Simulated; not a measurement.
Theory: DFT PBE, scalar-relativistic, plane waves, PAW. Settings: cutoff 420 eV, Γ-centred meshes spaced at most about 0.3 Å⁻¹, and about 0.25 Å⁻¹ or finer for metals (2π included), Gaussian smearing. Spin is collinear in cells that carry moments; the others ran without spin or lost their moments.

Each guess is relaxed in cell and atoms at zero pressure, on a coarse mesh first where it starts far from rest and then on a converged one. The steps can't lower the symmetry of the start, but it can rise. Energies are static (0 K, no zero-point motion).

Two unrelaxed guesses for Sc2GaN3:

A.

```
Sc Ga N
1.0
     3.06650    0.00000    0.00000
     0.00000    3.06650    0.00000
     0.00000    0.00000   11.41106
Sc Ga N
2 1 3
Direct
  0.50000 0.50000 0.86814
  0.50000 0.50000 0.13186
  0.00000 0.00000 0.00000
  0.00000 0.00000 0.66477
  0.00000 0.00000 0.33523
  0.50000 0.50000 0.50000
```

B.

```
Sc Ga N
1.0
     4.04440    0.00000    0.00000
    -2.02220    3.50256    0.00000
     0.00000    0.00000    6.35773
Sc Ga N
2 1 3
Cartesian
  0.0000 0.0000 1.1987
  0.0000 0.0000 5.1590
  0.0000 0.0000 3.1789
  2.0222 0.0000 0.0000
  -1.0111 1.7513 0.0000
  1.0111 1.7513 0.0000
```

Task: Which guess leads to the lower structure, and by how much?

Result: A ends lower, by 1.23 eV/atom. A: P4/mmm at 17.9 Å³/atom → P4/mmm at 14.3 Å³/atom; B: P6/mmm at 15.0 Å³/atom → P6/mmm at 17.5 Å³/atom. Counting N atoms around Ga and Sc (those within 1.25 times the shortest such distance or 1.15 times the sum of covalent radii, 1.27 where that leaves under three; a plus sign parts nearer from farther groups; the shortest distance is added where it exceeds 1.18 times the sum of covalent radii), the end of A has Sc 1+4, Ga 2 and the end of B has Sc 6, Ga 12+12 from 4.6 Å. End of A. Conventional cell: a = 3.141 Å, c = 8.705 Å. Sc is surrounded by 1 N at 1.96 Å and 4 N at 2.29 Å; around Ga lie 2 N at 1.86 Å; N on a site of symmetry 4mm is surrounded by 1 Ga at 1.86 Å and 4 Sc at 2.29 Å; 1 more site not described. End of B. Conventional cell: a = 3.827 Å, c = 8.266 Å. Around Sc lie 6 N at 2.31 Å, 1 Sc at 2.60 Å and 1 Ga at 2.83 Å; Ga has 2 Sc at 2.83 Å; N is surrounded by 4 N at 1.91 Å and 4 Sc at 2.31 Å.

Ends held by symmetry can be saddle points. Neither end is the lowest form computed: that has Sc and Ga ordered on rock salt sites, space group P-3m1 (No. 164) and lies 0.64 eV/atom below the better end. The magnetic state reached may not be the lowest. Some candidate types were left out of the draw beforehand, so a known form may be missing.
